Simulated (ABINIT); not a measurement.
The system is PrTe.

```
Pr Te
1.0
     0.00000    3.15860    3.15860
     3.15860    0.00000    3.15860
     3.15860    3.15860    0.00000
Pr Te
1 1
Direct
  0.50000 0.50000 0.50000
  0.00000 0.00000 0.00000
```

The cell comes from a database or a generator and needn't be the stable form of this composition.

Base run:

```yaml
Program: ABINIT 10.8.3 (patched build)
Functional: PBEsol
Potentials_or_basis: unnamed-code PAW PBE default generated set, frozen core
Cutoff: 419 eV
k_mesh: 5 × 5 × 5
Occupations: gaussian, width 0.05 eV
Spin: collinear spin, ferromagnetic start
Starting_moments: "[2.0, 0.0] μB"
Hubbard_terms: Pr f U = 6 eV
```

Its results: band gap on the k mesh none (metal or under the smearing width); pressure -0.2 GPa; net moment 2.35 μB per cell; site moments Pr +2.21; Te -0.03 μB.

Problem. The run is repeated on the same cell with these changes: hubbard terms from Pr f U = 6 eV to Pr f U = 7 eV, J = 0.7 eV. What comes out?

Solution. Band gap on the k mesh none (metal or under the smearing width); pressure 5.6 GPa; net moment 2.90 μB per cell; site moments Pr +2.70; Te -0.04 μB.

Caveats: the magnetic or orbital state may not be the lowest; the PAW data sets were made with another functional, which shifts forces and pressure a little; spin-orbit coupling is left out, which moves the levels of the heavy elements.

Of two timed runs behind this (PBEsol+U single point; inputs of 2 atoms), the shorter took 3.2 min of wall time and the longer 3.6 min, on one thread of Arm Neoverse V2. Launch command: `abinit run.abi > log 2>&1`. The hosts were shared with other jobs, which can slow a run.
